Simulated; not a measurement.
Level of theory: DFT PBE, scalar-relativistic, plane waves, PAW. Several structures of Ca3Sn3N2 from a search were relaxed, and the powder pattern of one of them was computed from 10° to 70° in 2θ (λ = 1.5406 Å).

Cu Kα1 powder pattern (kinematic, no thermal factors).
2θ (°) (relative intensity): 24.18 (6), 27.73 (11), 31.64 (100), 34.46 (52), 35.14 (10), 36.48 (21), 40.84 (13), 48.03 (2), 48.04 (4), 49.54 (18), 50.04 (4), 54.48 (22), 57.71 (3), 59.98 (31), 60.46 (7), 63.06 (8), 66.08 (12), 68.63 (7)

**Question.** Which structure gives it?
A. Space group P4/mmm (No. 123), tetragonal, a = 3.677 Å, c = 13.246 Å. Ca on a site of symmetry 4/mmm has 2 N at 2.39 Å and 12 Ca at 3.58–3.68 Å; Sn on a site of symmetry 4mm has 1 N at 2.18 Å, 4 Sn at 3.32 Å and 4 Ca at 3.34 Å; N is surrounded by 1 Sn at 2.18 Å, 1 Ca at 2.39 Å and 4 Ca at 2.60 Å; 2 more sites not described.
B. Space group Pmmm (No. 47), orthorhombic, a = 5.288 Å, b = 5.366 Å, c = 7.279 Å. Ca on its first site has 4 N at 2.75 Å, 4 Sn at 3.21 Å, 2 Sn at 3.64 Å and 4 Ca at 3.77 Å; around Sn on a site of symmetry mm2 lie 2 Sn at 3.21 Å, 6 Ca at 3.21–3.25 Å, 2 Sn at 3.63–3.65 Å and 4 N at 3.96 Å; around N lie 1 N at 1.20 Å, 4 Ca at 2.71–2.75 Å, 6 Sn at 3.96–4.05 Å and 2 Ca at 4.03 Å; 3 more sites not described.
C. Space group P-3m1 (No. 164), trigonal, a = 3.610 Å, c = 16.019 Å. Around Ca on a site of symmetry -3m lie 6 N at 2.60 Å, 6 Ca at 3.34 Å and 6 Ca at 3.61 Å; Sn on a site of symmetry 3m is surrounded by 3 Sn at 3.18 Å, 6 Sn at 3.61 Å, 3 Ca at 3.65 Å and 1 N at 4.04 Å; N is surrounded by 3 Ca at 2.33 Å, 3 Ca at 2.60 Å, 9 N at 3.61–3.75 Å and 1 Sn at 4.04 Å; 2 more sites not described.

**Answer.** A. Its strongest line, at 2θ = 31.64°, has d = λ/(2 sin θ) = 2.826 Å and is the (1 0 3) reflection of the conventional P4/mmm cell with a = 3.677 Å, c = 13.246 Å. The others have their strongest lines at 30.7° (P-3m1); 34.2° (Pmmm). In energy it lies 82 meV/atom above the lowest of those shown.

These are computed cells and needn't be stable.

Run times: 3 of the runs behind this (PBE cell relaxation; inputs of 8 atoms) took 55 s to 2.2 min of wall time each, on one thread of Intel Xeon 6975P-C (Granite Rapids). Launch command: `dft run input.yaml --threads 1 --pin off --max-ram 2560MiB --backend cpu --events-out ev --progress --plain --runs-dir out`. The hosts were shared, so the times are rough. The program was a development build.
